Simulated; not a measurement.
Level of theory: DFT PBE, scalar-relativistic, plane waves, PAW. All cells share a 420 eV cutoff and Γ-centred k meshes spaced at most about 0.3 Å⁻¹ (about 0.25 or finer for metals, 2π included). No spin polarisation.

Temperature and zero-point effects are left out.

Two relaxed structures of Ti₅W:

A.

```
CELL_PARAMETERS angstrom
2.87666 0.00000 0.00000
-1.43833 2.49126 0.00000
0.00000 0.00000 14.25119
ATOMIC_POSITIONS crystal
Ti 0.33333 0.66667 0.83111
Ti 0.33333 0.66667 0.16889
Ti 0.33333 0.66667 0.50000
Ti 0.66667 0.33333 0.33227
Ti 0.66667 0.33333 0.66773
W 0.66667 0.33333 0.00000
```

B.

```
CELL_PARAMETERS angstrom
2.74200 0.00000 0.00000
0.00000 2.74200 0.00000
0.00000 0.00000 13.52862
ATOMIC_POSITIONS crystal
Ti 0.00000 0.00000 0.66468
Ti 0.50000 0.50000 0.83199
Ti 0.50000 0.50000 0.16801
Ti 0.00000 0.00000 0.33532
Ti 0.50000 0.50000 0.50000
W 0.00000 0.00000 0.00000
```

Question: Which would you expect to be lower, and how large is the difference?

Answer: A is lower, by 9 meV/atom. A has Ti and W ordered on hcp sites, space group P-6m2 (No. 187), 17.0 Å³/atom and no gap on its mesh; B has Ti and W ordered on fcc sites, space group P4/mmm (No. 123), 17.0 Å³/atom and no gap. Counting all near atoms (those within 1.25 times the shortest distance at each site), A and B both have Ti 12, W 12. Even the lower one lies +0.11 eV/atom against the reference forms of the elements (uncorrected), so neither is stable at this level. Both come from invented guesses. The lowest form computed isn't among them: it has Ti and W ordered on bcc sites, space group Cmmm (No. 65), 17.0 Å³/atom and lies 39 meV/atom below the best shown.

The k mesh leaves some 4 meV/atom of noise in the energy of each metallic cell. Spin–orbit coupling, which can matter for W, is left out. Cells relaxed within their symmetry can be saddle points. Some structure types and database cells were kept out of the candidates from the start, so a known form may be missing.
